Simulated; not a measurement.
All numbers below come from DFT PBE, scalar-relativistic, plane waves, PAW. Settings: cutoff 420 eV, Γ-centred meshes spaced at most about 0.3 Å⁻¹, and about 0.25 Å⁻¹ or finer for metals (2π included), Gaussian smearing. No spin polarisation.

Temperature and zero-point effects are left out.

Two relaxed structures of NaB₄:

1.

```cif
data_structure
_symmetry_space_group_name_H-M 'I4/mmm'
_symmetry_Int_Tables_number 139
_cell_length_a 3.0730
_cell_length_b 3.0730
_cell_length_c 8.1244
_cell_angle_alpha 90.000
_cell_angle_beta 90.000
_cell_angle_gamma 90.000
_cell_volume 76.72
loop_
_atom_site_label
_atom_site_type_symbol
_atom_site_symmetry_multiplicity
_atom_site_Wyckoff_symbol
_atom_site_fract_x
_atom_site_fract_y
_atom_site_fract_z
_atom_site_occupancy
Na1 Na 2 b 0.50000 0.50000 0.00000 1
B1 B 4 e 0.00000 0.00000 0.11939 1
B2 B 4 d 0.50000 0.00000 0.25000 1
```

2.

```cif
data_structure
_symmetry_space_group_name_H-M 'Cc'
_symmetry_Int_Tables_number 9
_cell_length_a 6.1353
_cell_length_b 6.8274
_cell_length_c 5.8524
_cell_angle_alpha 90.000
_cell_angle_beta 121.594
_cell_angle_gamma 90.000
_cell_volume 208.81
loop_
_atom_site_label
_atom_site_type_symbol
_atom_site_symmetry_multiplicity
_atom_site_Wyckoff_symbol
_atom_site_fract_x
_atom_site_fract_y
_atom_site_fract_z
_atom_site_occupancy
Na1 Na 4 a 0.52731 0.41840 0.43100 1
B1 B 4 a 0.42922 0.85758 0.22518 1
B2 B 4 a 0.57211 0.91026 0.76454 1
B3 B 4 a 0.53200 0.02737 0.50350 1
B4 B 4 a 0.66331 0.79241 0.57523 1
```

Problem. Which form is favoured at zero pressure, and by what margin per atom?

Solution. Cell 2 is lower, by 155 meV/atom. Cell 1 has space group I4/mmm (No. 139), 7.7 Å³/atom and no gap on its mesh; cell 2 has space group Cc (No. 9), 10.4 Å³/atom and no gap. Counting B atoms around Na (those within 1.25 times the shortest such distance or 1.15 times the sum of covalent radii), cell 1 has Na 16 and cell 2 has Na 12. Cell 1 and cell 2 both hold B–B bonds in all directions. The lower one is the more open, so pressure narrows the difference. Even the lower one lies +0.18 eV/atom against the reference forms of the elements (uncorrected), so neither is stable at this level. In cell 1, around Na lie 8 B at 2.38 Å and 8 B at 2.55 Å; around B on a site of symmetry 4mm lie 5 B at 1.87–1.94 Å and 4 Na at 2.38 Å; B on a site of symmetry -4m2 has 4 B at 1.87 Å, 4 B at 2.17 Å and 4 Na at 2.55 Å. In cell 2, Na is surrounded by 12 B at 2.52–2.99 Å; around B on its first site lie 5 B at 1.73–1.89 Å, 1 Na at 2.63 Å, 1 Na at 2.82 Å, 1 B at 2.82 Å and 1 B at 2.95 Å; around B on its second site lie 4 B at 1.60–1.77 Å, 1 Na at 2.52 Å, 1 B at 2.58 Å, 1 Na at 2.70 Å, 1 B at 2.82 Å, 1 Na at 2.85 Å and 1 B at 2.95 Å; 2 more sites not described. Both come from invented guesses.

Cells relaxed within their symmetry can be saddle points.
